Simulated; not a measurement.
Level of theory: DFT PBE, scalar-relativistic, plane waves, PAW. All cells share a 420 eV cutoff and Γ-centred k meshes spaced about 0.3 Å⁻¹ or finer (0.25 for metals, 2π included). Collinear spin where magnetic atoms keep a moment.

All energies are static (0 K, no zero-point motion).

Compare these two cells of Li₂NiCl₄, each relaxed at this level.

A. (ferromagnetic moments up to 1.5 μB)

```
CELL_PARAMETERS angstrom
3.66170 -5.13470 0.00000
3.66170 5.13470 0.00000
0.00000 0.00000 3.56288
ATOMIC_POSITIONS crystal
Li 0.50000 0.00000 0.50000
Li 0.00000 0.50000 0.50000
Ni 0.00000 0.00000 0.00000
Cl 0.22393 0.22393 0.50000
Cl 0.77607 0.77607 0.50000
Cl 0.76465 0.23535 0.00000
Cl 0.23535 0.76465 0.00000
```

B. (ferromagnetic moments up to 1.5 μB)

```
CELL_PARAMETERS angstrom
0.00000 5.16462 5.16462
5.16462 0.00000 5.16462
5.16462 5.16462 0.00000
ATOMIC_POSITIONS crystal
Li 0.12500 0.12500 0.12500
Li 0.62500 0.12500 0.12500
Li 0.12500 0.12500 0.62500
Li 0.12500 0.62500 0.12500
Ni 0.50000 0.50000 0.50000
Ni 0.75000 0.75000 0.75000
Cl 0.88101 0.37300 0.37300
Cl 0.37300 0.37300 0.88101
Cl 0.37300 0.37300 0.37300
Cl 0.37300 0.88101 0.37300
Cl 0.87700 0.87700 0.36899
Cl 0.87700 0.36899 0.87700
Cl 0.36899 0.87700 0.87700
Cl 0.87700 0.87700 0.87700
```

Question: Which would you expect to be lower, and how large is the difference?

Answer: A is lower, by 110 meV/atom. A has space group Cmmm (No. 65), 19.1 Å³/atom and a gap of 1.26 eV on its mesh; B has the spinel type, space group Fd-3m (No. 227), 19.7 Å³/atom and no gap. Counting Cl atoms around Li and Ni (those within 1.25 times the shortest such distance or 1.15 times the sum of covalent radii, 1.27 where that leaves under three), A has Li 6, Ni 6 and B has Li 6, Ni 4. Both come from trial cells of a structure search.

Kohn–Sham gaps at this level usually fall short of measured ones. No Hubbard U is applied to the open shell of Ni. Another magnetic order may lie lower. In such compounds a missing gap is often an artefact of a semilocal functional without U, since the open shell pins the Fermi level. With atoms moved at random, A came back. B had no clear such test and can be a saddle point.

Wall times, where recorded: PBE cell relaxation (2 runs, 7 to 14 atoms), 1.7 to 2.1 min each on one thread; PBE phonon run, 11 min on 3 threads. They ran on Intel Xeon 6975P-C (Granite Rapids). Launch command of the longest: `dft run input.yaml --threads 3 --pin off --max-ram 7680MiB --backend cpu --events-out ev --progress --plain --runs-dir out`. Each time covers all that its run computed. The hosts were shared with other jobs. The program was a development build.
